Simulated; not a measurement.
input.yaml

```yaml
crystal:
  lattice:
    - [0.0, 2.3624324379, 2.3624324379]
    - [2.3624324379, 0.0, 2.3624324379]
    - [2.3624324379, 2.3624324379, 0.0]
  atoms:
    - { symbol: Sn, position: [0.0, 0.0, 0.0] }
hamiltonian:
  xc: revpbe
  pseudopotentials:
    kind: paw
    paw:
      Sn: "pseudopotentials/Sn.paw"
basis:
  ecutwfc: 420
  fft_grid_basis: typed
kpoints:
  mp_grid: { grid: [13, 13, 13], shift: [0, 0, 0] }
magnetization:
  spin_polarized: false
scf:
  occupations: { method: fermi_dirac, width: 0.1 }
  lower_state_search: "off"
output:
  stress: true
```

and its output:

```
Engine: dft, aarch64-unknown-linux-gnu
Pseudopotentials: kind: paw
Pseudopotential: Sn, paw, valence charge 14, recommended cutoff 420 eV (normal) 
Functional definition: revPBE
  parameter kappa = 1.245
  parameter beta = 0.06672455060314922
  exchange = pbe_x(kappa = kappa, mu = beta*pi^2/3)
  correlation = pbe_c(beta = beta)
Crystal: 1 atoms, lattice volume = 26.370 Å³
Basis set: ecut = 420 eV, 531 PW (Γ)
Bands: 11, of which v1, the nominal top of the filled ones, is band 7 counted from 1 (6 counted from 0)
Symmetry: 48 space group operations
Space group: Fm-3m (ITA 225), of the structure as read, at distance tolerance 3.0e-5 Å
k-points: 84 of 2197
Non-local potential: Sn, projectors of the file, l = 0: 2, l = 1: 2, l = 2: 2, l = 3: 2
PAW form: soft (Blöchl's): semilocal exchange-correlation on the pseudo side does not see the compensation charge
PAW frozen core: Sn, regenerated for the run's functional, and the local potential with it (the file was generated under x = pbe(κ = 0.804, μ = 0.2195149727645171), c = pbe(β = 0.06672455060314922))
PAW one-centre angular grid: Sn, 590 points (default); XC on 64 Gauss nodes
Initial density: superposition of atomic densities (neutral atoms: chi_scale 0, normalization atom), corrected by the library's trained network
Initial wavefunctions: pseudopotential atomic-orbital guess
Functional: x = revpbe(κ = 1.245, μ = 0.2195149727645171), c = pbe(β = 0.06672455060314922)
SCF iter   1: F=—  HF=-6030.218990 eV  |F-HF|=—  |Δ(HF+E_count)|=         —  Δρ=2.05e-3  dr2=5.97e-4  ethr=1.77e-3  ⟨swp⟩=4.9  Hψ=5465  notcnv=0
SCF iter   2: F=—  HF=-6030.218410 eV  |F-HF|=—  |Δ(HF+E_count)|=   5.80e-4  Δρ=6.52e-4  dr2=6.80e-5  ethr=4.26e-6  ⟨swp⟩=2.0  Hψ=2074  notcnv=0
SCF iter   3: F=—  HF=-6030.218423 eV  |F-HF|=—  |Δ(HF+E_count)|=   1.29e-5  Δρ=2.81e-4  dr2=1.28e-5  ethr=4.85e-7  ⟨swp⟩=1.0  Hψ=913  notcnv=0
iter 4 did not close the SCF: its close was put off for the readings that it lacked (scf_convergence_deferred on its scf_iter line)
SCF iter   4: F=-6030.218426 eV  HF=-6030.218426 eV  |F-HF|=2.64e-9  |Δ(HF+E_count)|=   3.16e-6  Δρ=1.08e-5  dr2=9.94e-9  ethr=9.14e-8  ⟨swp⟩=1.8  Hψ=1030  notcnv=0
iter 5 did not close the SCF: its close was put off for the readings that it lacked (scf_convergence_deferred on its scf_iter line)
SCF iter   5: F=-6030.218426 eV  HF=-6030.218426 eV  |F-HF|=7.67e-10  |Δ(HF+E_count)|=   1.23e-8  Δρ=2.30e-6  dr2=8.61e-10  ethr=7.10e-11  ⟨swp⟩=2.2  Hψ=1529  notcnv=0
SCF iter   6: F=-6030.218426 eV  HF=-6030.218426 eV  |F-HF|=3.64e-12  |Δ(HF+E_count)|=  2.83e-10  Δρ=2.45e-7  dr2=7.16e-12  ethr=6.15e-12  ⟨swp⟩=1.5  Hψ=2775  notcnv=0
SCF 1 converged in 6 iterations: F = -6030.218426 eV  dr2 = 7.16e-12
SCF converged after 6 iterations
Free energy (F): -6030.218426 eV
Harris-Foulkes:  -6030.218426 eV  (|F-HF|=3.64e-12)
Internal energy: -6030.200977 eV  (E = F + TS)
E sigma→0 (E₀):  -6030.209702 eV
Entropy (-TS):   -0.017449 eV (-17.449 meV/atom)
Fermi energy:    11.501963 eV
--- Per-component energies (eV) ---
  E_band       = -73.874884
  E_kinetic    = 186.155679
  E_local      = -801.558507  (includes V_loc(G=0)·N_el)
  E_nonlocal   = -33.156008
  E_hartree    = 511.781978
  E_xc         = -383.548489
  E_vxc        = -96.116066  (∫ρ·V_xc dr)
  E_paw        = -4140.543726  (= ΣΔE_a)
  E_vpaw       = -352.764037  (= ΣTr[D̂ρ^β])
  E_aug_tail   = -0.000000  (compensation charges beyond the density's cutoff)
  E_ewald      = -1369.350920
  E_core_change = 0.019018  (= ΣΔE_core)
  E_smearing   = -0.017449  (= −TS)
  E_closure    = 0.000000  (closes the sum)
  Σ components = -6030.218426   (vs F -6030.218426, Δ=0.00e0)
--- Stress (GPa, compression-positive) ---
        4.285779       0.000000       0.000000
       -0.000000       4.285779      -0.000000
       -0.000000      -0.000000       4.285779
  P = ⅓ Tr σ = 4.2858 GPa (42.858 kbar)
```

Command:

```sh
dft run input.yaml --threads 2 --pin off --max-ram 5120MiB --backend cpu --events-out ev --progress --plain --runs-dir out
```

On 2 threads of Arm Neoverse V2 (shared host) this took about 0.63 s of wall time and 1.1 s of CPU time.
